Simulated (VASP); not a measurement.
# Mg (Im-3m) in VASP: further runs

Aim: see how the results for Mg move with the level of theory and the settings. Levels: r2SCAN, PBE. Tasks: single point.

All numbers are computed with VASP 6.6.1; they aren't measurements. Logs are shortened: lines on timing, memory, paths and dates and some standing lists are left out, and cuts for length are marked.

### 1 The crystal as given

Symmetry: Im-3m, No. 229, cubic system. The conventional cell has a = 3.584 Å, b = 3.584 Å, c = 3.584 Å, α = 90.00°, β = 90.00°, γ = 90.00°. Mg (site symmetry m-3m) has 8 Mg at 3.10 Å as nearest neighbours.

This isn't the form of Mg at room conditions, which is hcp.

### 2 Single point, r2SCAN

POSCAR

```
Mg
1.0
   -1.7918605652      1.7918605652      1.7918605652
    1.7918605652     -1.7918605652      1.7918605652
    1.7918605652      1.7918605652     -1.7918605652
Mg
1
Direct
    0.0000000000      0.0000000000      0.0000000000
```

INCAR.step1

```
SYSTEM = Mg
ALGO = Normal
EDIFF = 1E-4
ENCUT = 520
GGA = PE
ISMEAR = -1
LASPH = .TRUE.
LCHARG = .FALSE.
LREAL = .FALSE.
LWAVE = .TRUE.
NBANDS = 7
NELM = 80
PREC = Accurate
SIGMA = 0.05
```

INCAR.step2

```
SYSTEM = Mg
ALGO = Normal
EDIFF = 1E-6
ENCUT = 520
ISIF = 2
ISMEAR = -1
ISTART = 1
LASPH = .TRUE.
LCHARG = .FALSE.
LMIXTAU = .TRUE.
LREAL = .FALSE.
LWAVE = .FALSE.
METAGGA = R2SCAN
NBANDS = 7
NELM = 80
PREC = Accurate
SIGMA = 0.05
```

KPOINTS

```
k-points
0
G
  13 13 13
  0 0 0
```

Potentials or basis: VASP PAW PBE potentials, release 64 (Mg).

Run with:

```sh
cat potpaw_PBE.64/Mg/POTCAR > POTCAR
cp INCAR.step1 INCAR
mpirun -np 1 vasp_std > vasp.out
cp INCAR.step2 INCAR
mpirun -np 1 vasp_std > vasp.out
```

OUTCAR:

```text
SYSTEM = Mg
   EDIFF = 1E-6
   ENCUT = 520
   ISIF = 2
   ISMEAR = -1
   ISTART = 1
   LASPH = .TRUE.
   LREAL = .FALSE.
   METAGGA = R2SCAN
   NELM = 80
   PREC = Accurate

 ion  position               nearest neighbor table
   1  0.000  0.000  0.000-

  LATTYP: Found a body centered cubic cell.
 ALAT       =     3.5837211304

  Lattice vectors:

 A1 = (  -1.7918605652,   1.7918605652,   1.7918605652)
 A2 = (   1.7918605652,  -1.7918605652,   1.7918605652)
 A3 = (   1.7918605652,   1.7918605652,  -1.7918605652)

Analysis of symmetry for initial positions (statically):
=====================================================================
 Subroutine PRICEL returns:
 Original cell was already a primitive cell.

 Routine SETGRP: Setting up the symmetry group for a
 body centered cubic supercell.

 Subroutine GETGRP returns: Found 48 space group operations
 (whereof 48 operations were pure point group operations)
 out of a pool of 48 trial point group operations.

The static configuration has the point symmetry O_h .

Analysis of symmetry for dynamics (positions and initial velocities):
=====================================================================
 Subroutine PRICEL returns:
 Original cell was already a primitive cell.

 Routine SETGRP: Setting up the symmetry group for a
 body centered cubic supercell.

 Subroutine GETGRP returns: Found 48 space group operations
 (whereof 48 operations were pure point group operations)
 out of a pool of 48 trial point group operations.

The dynamic configuration has the point symmetry O_h .

 Subroutine INISYM returns: Found 48 space group operations
 (whereof 48 operations are pure point group operations),
 and found     1 'primitive' translations

----------------------------------------------------------------------------------------

                                     Primitive cell

  volume of cell :      23.0130

  direct lattice vectors                    reciprocal lattice vectors
    -1.791860565  1.791860565  1.791860565     0.000000000  0.279039569  0.279039569
     1.791860565 -1.791860565  1.791860565     0.279039569  0.000000000  0.279039569
     1.791860565  1.791860565 -1.791860565     0.279039569  0.279039569  0.000000000

  length of vectors
     3.103593539  3.103593539  3.103593539     0.394621543  0.394621543  0.394621543

  position of ions in fractional coordinates (direct lattice)
     0.000000000  0.000000000  0.000000000

  ion indices of the primitive-cell ions
   primitive index   ion index
                 1           1

----------------------------------------------------------------------------------------

 KPOINTS: k-points

Automatic generation of k-mesh.
 Grid dimensions read from file:
 generate k-points for:   13   13   13

 Generating k-lattice:

  Cartesian coordinates                     Fractional coordinates (reciprocal lattice)
     0.000000000  0.021464582  0.021464582     0.076923077  0.000000000  0.000000000
     0.021464582  0.000000000  0.021464582     0.000000000  0.076923077  0.000000000
     0.021464582  0.021464582  0.000000000     0.000000000  0.000000000  0.076923077

  Length of vectors
     0.030355503  0.030355503  0.030355503

  Shift w.r.t. Gamma in fractional coordinates (k-lattice)
     0.000000000  0.000000000  0.000000000

 Subroutine IBZKPT returns following result:
 ===========================================

 Found     84 irreducible k-points:

 Following reciprocal coordinates:
            Coordinates               Weight
  0.000000  0.000000  0.000000      1.000000
  0.076923  0.000000  0.000000     12.000000
  0.153846  0.000000  0.000000     12.000000
  0.230769  0.000000  0.000000     12.000000
  0.307692  0.000000  0.000000     12.000000
  0.384615  0.000000  0.000000     12.000000
[... 16 lines left out ...]
  0.153846  0.076923  0.076923     24.000000
  0.230769  0.076923  0.076923     24.000000
 [... further k-points ...]
   k-points           NKPTS =     84   k-points in BZ     NKDIM =     84   number of bands    NBANDS=      7
   number of dos      NEDOS =    301   number of ions     NIONS =      1
   total plane-waves  NPLWV =  13824
   dimension x,y,z NGX =    24 NGY =   24 NGZ =   24
   dimension x,y,z NGXF=    48 NGYF=   48 NGZF=   48
   ions per type =               1
   NGX,Y,Z   is equivalent  to a cutoff of  12.86, 12.86, 12.86 a.u.
   NGXF,Y,Z  is equivalent  to a cutoff of  25.71, 25.71, 25.71 a.u.
 SYSTEM =  Mg
   PREC   = accura    normal or accurate (medium, high low for compatibility)
   ISTART =      1    job   : 0-new  1-cont  2-samecut
   ICHARG =      0    charge: 1-file 2-atom 10-const
   ISPIN  =      1    spin polarized calculation?
   LNONCOLLINEAR =      F non collinear calculations
   LSORBIT =      F    spin-orbit coupling
   LASPH  =      T    aspherical Exc in radial PAW
   ENCUT  =  520.0 eV  38.22 Ry    6.18 a.u.   5.77  5.77  5.77*2*pi/ulx,y,z
   NELM   =     80;   NELMIN=  2; NELMDL=  0     # of ELM steps
   EDIFF  = 0.1E-05   stopping-criterion for ELM
   LREAL  =      F    real-space projection
   EDIFFG = 0.1E-04   stopping-criterion for IOM
   NSW    =      0    number of steps for IOM
   IBRION =     -1    ionic relax: 0-MD 1-quasi-New 2-CG
   NFREE  =      0    steps in history (QN), initial steepest desc. (CG)
   ISIF   =      2    stress and relaxation
   ISYM   =      2    0-nonsym 1-usesym 2-fastsym
   POTIM  = 0.5000    time-step for ionic-motion
   TEBEG  =    0.0;   TEEND  =   0.0 temperature during run
   PSTRESS=    0.0 pullay stress
   NELECT =       2.0000    total number of electrons
   NUPDOWN=      -1.0000    fix difference up-down
   EMIN   =  10.00;   EMAX   =-10.00  energy-range for DOS
   EFERMI =   0.00;   METHOD = LEGACY
   ISMEAR =    -1;   SIGMA  =   0.05  broadening in eV -4-tet -1-fermi 0-gaus
   EFERMI_NEDOS =   21; number of points for ismear=-14 and -15
   IALGO  =     38    algorithm
   IMIX   =      4    mixing-type and parameters
     AMIX     =   0.40;   BMIX     =  1.00
     AMIX_MAG =   1.60;   BMIX_MAG =  1.00
  volume/ion in A,a.u.               =      23.01       155.30
  Fermi-wavevector in a.u.,A,eV,Ry     =   0.725149  1.370333  7.154503  0.525841
  Thomas-Fermi vector in A             =   1.815798
   LORBIT       =      0    0 simple, 1 ext, 2 COOP (PROOUT), +10 PAW based schemes
   METAGGA = R2SCAN    functional components
   LHFCALC =     F    Hartree Fock is set to
   AEXX    =    0.0000 exact exchange contribution
   IVDW    =     0    specifies the selected vdW correction
   LEPSILON=     F    determine dielectric tensor
   LRPA    =     F    only Hartree local field effects (RPA)
 non-spin polarized calculation
  energy-cutoff  :      520.00
  volume of cell :       23.01
 maximum number of plane-waves:       632
   NGX = 11   NGY = 11   NGZ = 11

 number of electron       2.0000000 magnetization

 Free energy of the ion-electron system (eV)
  ---------------------------------------------------
  ext. energy  EPLUGINS =         0.00000000
  ---------------------------------------------------
  free energy    TOTEN  =        -4.11431823 eV

  energy without entropy =       -4.10878509  energy(sigma->0) =       -4.11155166

 E-fermi :   2.6947     XC(G=0):  -9.0317

 val. band max:        2.6885348239   @ k =   0.3846   0.0769   0.0769
 cond. band min:       2.7151410841   @ k =   0.3077   0.2308   0.1538
 fundamental gap:      0.0266062602
 Fermi energy:         2.6946668332

 k-point     1 :       0.0000    0.0000    0.0000
  band No.  band energies     occupation
      1      -4.7386      2.00000
      2      16.5393      0.00000
      3      16.5393      0.00000
      4      16.5394      0.00000
      5      18.6938      0.00000
      6      18.6938      0.00000
      7      19.0102      0.00000

 k-point     2 :       0.0769    0.0000    0.0000
  band No.  band energies     occupation
      1      -4.5905      2.00000
      2      14.8941      0.00000
      3      15.8136      0.00000
      4      15.9152      0.00000
      5      17.4552      0.00000
      6      17.7437      0.00000
      7      19.1991      0.00000

 k-point     3 :       0.1538    0.0000    0.0000
  band No.  band energies     occupation
      1      -4.1476      2.00000
      2      12.0768      0.00000
      3      14.6100      0.00000
      4      14.9292      0.00000
      5      16.1751      0.00000
      6      17.1239      0.00000
      7      19.6023      0.00000

 k-point     4 :       0.2308    0.0000    0.0000
  band No.  band energies     occupation
      1      -3.4138      2.00000
      2       9.3211      0.00000
      3      13.5312      0.00000
      4      14.0668      0.00000
      5      15.1374      0.00000
      6      16.4521      0.00000
      7      20.3328      0.00000

 k-point     5 :       0.3077    0.0000    0.0000
  band No.  band energies     occupation
      1      -2.3959      2.00000
      2       6.7671      0.00000
      3      12.6933      0.00000
      4      13.4059      0.00000
      5      14.3581      0.00000
      6      15.8310      0.00000
      7      21.1119      0.00000

 k-point     6 :       0.3846    0.0000    0.0000
  band No.  band energies     occupation
      1      -1.1056      2.00000
      2       4.4492      0.00000
      3      12.1267      0.00000
      4      12.9628      0.00000
      5      13.8391      0.00000
      6      15.3670      0.00000
      7      22.0396      0.00000

 k-point     7 :       0.4615    0.0000    0.0000
  band No.  band energies     occupation
      1       0.4110      2.00000
      2       2.4183      1.99208
      3      11.8416      0.00000
      4      12.7409      0.00000
      5      13.5799      0.00000
      6      15.1214      0.00000
      7      22.9213      0.00000
[... 121 lines left out ...]
 k-point    20 :       0.3846    0.2308    0.0000
  band No.  band energies     occupation
      1       1.8968      2.00000
      2       2.6845      1.10096
      3       6.1250      0.00000
      4      11.5596      0.00000
      5      16.7656      0.00000
      6      19.8001      0.00000
      7      20.2531      0.00000

 k-point    21 :       0.3077    0.3077    0.0000
  band No.  band energies     occupation
      1       2.0371      2.00000
      2       3.5397      0.00000
      3       4.7427      0.00000
      4      11.4305      0.00000
      5      17.9100      0.00000
      6      18.6675      0.00000
      7      20.3100      0.00000

 k-point    22 :       0.0769    0.0769    0.0769
  band No.  band energies     occupation
      1      -3.8534      2.00000
      2      12.0280      0.00000
      3      12.0280      0.00000
      4      13.2557      0.00000
      5      18.5298      0.00000
      6      18.5298      0.00000
      7      19.7741      0.00000

 k-point    23 :       0.1538    0.0769    0.0769
  band No.  band energies     occupation
      1      -3.1219      2.00000
      2       9.4874      0.00000
      3      10.9319      0.00000
      4      12.1536      0.00000
      5      18.1637      0.00000
      6      18.5478      0.00000
      7      20.4716      0.00000

 k-point    24 :       0.2308    0.0769    0.0769
  band No.  band energies     occupation
      1      -2.1072      2.00000
      2       6.9942      0.00000
      3      10.1036      0.00000
      4      11.3852      0.00000
      5      17.4605      0.00000
      6      18.1608      0.00000
      7      21.3131      0.00000

 [... further k-points ...]

------------------------ aborting loop because EDIFF is reached ----------------------------------------

  FORCE on cell =-STRESS in cart. coord.  units (eV):
  Direction    XX          YY          ZZ          XY          YZ          ZX
  --------------------------------------------------------------------------------------
  -------------------------------------------------------------------------------------
  Total       -0.1435436     -0.1435436     -0.1435436      0.0000000      0.0000000     -0.0000000
  in kB       -9.9935964     -9.9935964     -9.9935964      0.0000000      0.0000000     -0.0000000
  external PRESSURE =      -9.9935964 kB  Pullay stress =       0.0000000 kB

 VOLUME and BASIS-vectors are now :
 -----------------------------------------------------------------------------
  energy-cutoff  :      520.00
  volume of cell :       23.01
      direct lattice vectors                 reciprocal lattice vectors
    -1.791860565  1.791860565  1.791860565     0.000000000  0.279039569  0.279039569
     1.791860565 -1.791860565  1.791860565     0.279039569  0.000000000  0.279039569
     1.791860565  1.791860565 -1.791860565     0.279039569  0.279039569  0.000000000

 POSITION                                       TOTAL-FORCE (eV/Angst)
 -----------------------------------------------------------------------------------
      0.00000      0.00000      0.00000        -0.000000     -0.000000      0.000000
 -----------------------------------------------------------------------------------
    total drift:                               -0.000000      0.000000      0.000000

  FREE ENERGIE OF THE ION-ELECTRON SYSTEM (eV)
  ---------------------------------------------------
  free  energy   TOTEN  =        -4.1143182324 eV

  energy  without entropy=       -4.1087850851  energy(sigma->0) =       -4.11155166
```

It took 26 s on 1 thread of AMD EPYC 9R45 (Zen 5), shared host; peak memory 0.11 GiB.

What came out:

```yaml
Free_energy: -4.1143 eV
Pressure: -1.0 GPa
Band_gap_on_the_k_mesh: none (metal or under the smearing width)
```

Caveat: the PAW data sets were made with another functional, which shifts forces and pressure a little.

### 3 Single point, PBE (cell and atoms relaxed from a first guess)

INCAR

```
SYSTEM = Mg
  PREC = Accurate
  ENCUT = 520
  EDIFF = 1E-6
  ISMEAR = -1
  SIGMA = 0.05
  LREAL = .FALSE.
  LASPH = .TRUE.
  NELM = 100
  ALGO = Normal
  ISIF = 2
  LWAVE = .FALSE.
  LCHARG = .TRUE.
  GGA = PE
  LELF = .TRUE.
  LVHAR = .TRUE.
  NBANDS = 7
```

KPOINTS

```
Automatic mesh
0
G
  13 13 13
  0 0 0
```

POSCAR is that of step 2.

Potentials or basis: VASP PAW PBE potentials, release 64 (Mg).

Run with:

```sh
cat potpaw_PBE.64/Mg/POTCAR > POTCAR
mpirun -np 1 vasp_std > vasp.out
```

Run time: 6.1 s. Hardware: 1 thread of AMD EPYC 9R45 (Zen 5), shared host; peak memory 0.11 GiB.

It converged, with:

| Item | Value |
| --- | --- |
| Free energy | -1.4753 eV |
| Pressure | -0.1 GPa |
| Band gap on the k mesh | none (metal or under the smearing width) |

Levels at points of the mesh, in eV from the Fermi level:
```
           k point  band 1  band 2  band 3  band 4  band 5  band 6
(0.00, 0.00, 0.00)   -6.96   12.97   12.97   12.97   14.98   14.98
```
